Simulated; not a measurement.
## VTeSe, before and after

The guess for VTeSe was made by a generator: random cell by space group and Wyckoff sites (P-6m2, No. 187). Lengths were set from tabulated atomic sizes, so they are only a guess.

start.cif

```cif
data_structure
_symmetry_space_group_name_H-M 'P-6m2'
_symmetry_Int_Tables_number 187
_cell_length_a 4.8395
_cell_length_b 4.8395
_cell_length_c 4.6808
_cell_angle_alpha 90.000
_cell_angle_beta 90.000
_cell_angle_gamma 120.000
_cell_volume 94.94
loop_
_atom_site_label
_atom_site_type_symbol
_atom_site_symmetry_multiplicity
_atom_site_Wyckoff_symbol
_atom_site_fract_x
_atom_site_fract_y
_atom_site_fract_z
_atom_site_occupancy
V1 V 1 b 0.00000 0.00000 0.50000 1
Te1 Te 1 a 0.00000 0.00000 0.00000 1
Se1 Se 1 d 0.33333 0.66667 0.50000 1
```

Level of theory: DFT PBE, scalar-relativistic, plane waves, PAW. Cutoff 420 eV, Gaussian smearing, Γ-centred meshes. Cell and atoms relax first on a coarse mesh and then on a finer one. In between, the cell is made exact in the group found at 0.06 Å. In metals the finer mesh still leaves noise of several meV/atom or more. The steps can't lower the symmetry of their start. Collinear spin, starting moments V 2.0 μB.

end.cif

```cif
data_structure
_symmetry_space_group_name_H-M 'P-6m2'
_symmetry_Int_Tables_number 187
_cell_length_a 4.1312
_cell_length_b 4.1312
_cell_length_c 5.2411
_cell_angle_alpha 90.000
_cell_angle_beta 90.000
_cell_angle_gamma 120.000
_cell_volume 77.46
loop_
_atom_site_label
_atom_site_type_symbol
_atom_site_symmetry_multiplicity
_atom_site_Wyckoff_symbol
_atom_site_fract_x
_atom_site_fract_y
_atom_site_fract_z
_atom_site_occupancy
V1 V 1 b 0.00000 0.00000 0.50000 1
Te1 Te 1 a 0.00000 0.00000 0.00000 1
Se1 Se 1 d 0.33333 0.66667 0.50000 1
```

The symmetry stays P-6m2 (No. 187). The volume per atom shrinks by 18.4 %, from 31.6 to 25.8 Å³. The shortest distance goes from 2.34 Å (V–Te) to 2.39 Å (V–Se). The ratio c/a of the conventional cell changes by a factor of 1.31. The energy falls by about 0.48 eV/atom (the start's value is from the coarse mesh).

For VTeSe, the volume per atom is 25.82 Å³, the density is 5.52 g/cm³ and the energy over the elements is −0.12 eV/atom. The gap on the 12×12×10 mesh of the 3-atom cell is 0 eV (a metal). The net moment per atom is 0.00 μB and the moment by site is all under 0.1 μB.

The zero of energy is the elements' standard structures at the same level; no fitted shifts are applied.

The last run used collinear spin and Gaussian smearing of 0.10 eV. Spin–orbit coupling, which can matter for Te, is left out. No Hubbard U is applied to the 3d shell of V. The reference forms of Se and Te are held partly by dispersion forces, which this level lacks. Symmetry constrained the relaxation, so the result can be a saddle point. In all, the 3 runs took 14 min on 1 thread of Arm Neoverse V1, on a shared host. Another cell of VTeSe relaxed alike, in P4/nmm, lies 171 meV/atom lower, so this cell isn't the stable form at this level. Site moments count only spheres around the atoms; the net moment includes the space between them.
